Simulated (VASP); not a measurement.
The system is GaF.

```xyz
2
Lattice="2.8877 0.0000 0.0000 0.0000 2.8877 0.0000 0.0000 0.0000 3.9161" Properties=species:S:1:pos:R:3 pbc="T T T"
Ga    0.0000    0.0000    0.0000
F     1.4438    1.4438    1.9581
```

The cell was built by a generator and needn't be a form met in nature.

```yaml
Program: VASP 6.6.1
Task: relaxation of cell and atoms
Functional: RPBE
Dispersion: D3
Potentials_or_basis: VASP PAW PBE potentials, release 64 (Ga_d, F)
Cutoff: 600 eV
k_mesh: 9 × 9 × 7
Occupations: fermi-dirac, width 0.05 eV
Spin: no spin polarisation
```

At the start: pressure -1.1 GPa; volume 16.33 Å³/atom.

Q: Where does the relaxation end?

A: Over 19 steps the energy falls by 220.4 meV/atom and the volume is 19.05 Å³/atom (+16.7 %); space group Pm-3m (No. 221, to 0.05 Å).

The path:
| step | energy change (eV) | largest force (eV/Å) | pressure (GPa) | volume (Å³) |
| --- | --- | --- | --- | --- |
| 1 | 0.0000 | 0.0000 | -1.11 | 32.65 |
| 2 | -0.1044 | 0.0000 | 0.89 | 32.07 |
| 3 | -0.1671 | 0.0000 | 3.23 | 31.24 |
| 4 | -0.1312 | 0.0000 | 6.97 | 29.13 |
| 5 | -0.1707 | 0.0000 | 5.16 | 30.23 |
| 6 | -0.3245 | 0.0000 | 5.64 | 33.01 |
| 7 | -0.0975 | 0.0000 | -6.20 | 41.76 |
| 8 | -0.3409 | 0.0000 | 1.51 | 34.95 |
| 9 | -0.3789 | 0.0000 | 6.00 | 36.02 |
| 10 | -0.4119 | 0.0000 | -2.65 | 39.18 |
| 11 | -0.4355 | 0.0000 | 1.69 | 37.84 |
| 12 | -0.4000 | 0.0000 | -4.98 | 40.12 |
| 13 | -0.4371 | 0.0000 | -0.02 | 38.18 |
| 14 | -0.4371 | 0.0000 | 0.16 | 38.16 |
| 15 | -0.4371 | 0.0000 | 0.05 | 38.17 |
| 16 | -0.4398 | 0.0000 | 0.12 | 38.11 |
| 17 | -0.4408 | 0.0000 | 0.23 | 38.05 |
| 18 | -0.4404 | 0.0000 | -0.77 | 38.26 |
| 19 | -0.4408 | 0.0000 | 0.02 | 38.10 |

Final structure:
```cif
data_structure
_symmetry_space_group_name_H-M 'P 1'
_symmetry_Int_Tables_number 1
_cell_length_a 3.3537
_cell_length_b 3.3537
_cell_length_c 3.3877
_cell_angle_alpha 90.000
_cell_angle_beta 90.000
_cell_angle_gamma 90.000
_cell_volume 38.10
loop_
_atom_site_label
_atom_site_type_symbol
_atom_site_fract_x
_atom_site_fract_y
_atom_site_fract_z
_atom_site_occupancy
Ga1 Ga 0.00000 0.00000 0.00000 1
F1 F 0.50000 0.50000 0.50000 1
```

Caveat: the volume moved by over 15 % at a fixed basis, so the end points are rough; the PAW data sets were made with another functional, which shifts forces and pressure a little.

The RPBE+D3 cell relaxation behind this (2 atoms in its input) took 1.8 min on one MPI rank of Intel Xeon 6975P-C (Granite Rapids). The command was `mpirun -np 1 vasp_std > vasp.out`. The host was shared, so the time is rough.
